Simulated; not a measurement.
## SiAg, a cell with a point defect

```yaml
crystal:
  lattice:
    - [0.05984, 4.34724, -0.03121]
    - [4.32498, 0.05984, 0.02844]
    - [2.15838, 2.24088, -4.98470]
  atoms:
    - { symbol: Si, position: [0.42469, 0.36514, 0.21345] }
    - { symbol: Si, position: [0.64762, 0.62333, 0.75454] }
    - { symbol: Ag, position: [0.73336, 0.24769, 0.52286] }
    - { symbol: Ag, position: [0.29109, 0.74348, 0.47868] }
```

The numbers come from plane-wave PAW DFT: revPBE, no spin polarisation, 420 eV, 5×5×4 Γ-centred k points, tetrahedron occupations. Nothing was relaxed.

**Question.** Where is the largest force?

**Answer.** The largest is on Ag3: 0.90 eV/Å, components (-0.57, 0.46, 0.53). It makes 143° with the line to a nearest neighbour, Si2 at 2.41 Å, pointing away from it.

**Question.** What happens at the Fermi level?

**Answer.** It is a metal, with about 2 states/eV a cell as the mean within 0.25 eV of the Fermi level, mostly Si p (70 %).

**Question.** What is the formation energy?

**Answer.** 0.48 eV an atom against the elements' usual phases (free molecules for gases, crystals otherwise, with no correction for O₂ or N₂), so at this geometry it isn't bound against them. Relaxing would lower it.

**Question.** Which element gives electrons and which takes them?

**Answer.** Bader charges in e: Si +0.14 to +0.24, Ag -0.19. In the mean Si gives up most and Ag takes most.

**Question.** Is the cell too large or too small?

**Answer.** The pressure is 1.9 GPa (compression positive), so with the atoms held at these fractions the cell would first expand; the forces are large, so a full relaxation may end otherwise. The principal stresses -0.8, 1.8, 4.7 GPa differ, so its shape would change too.

Origin: a cell with a point defect, so it need not be a known compound. Caveats: empty levels are not fully converged; the k mesh is coarse if the cell is a metal; forces and stress under tetrahedra may miss the slope of the energy; forces of this functional can be a tenth off on these datasets.

Run time, from a saved density: 48 s on 2 threads of Arm Neoverse N1 (shared host), peak memory 0.43 GiB. The time holds forces, stress, Bader, DOS, ELF.
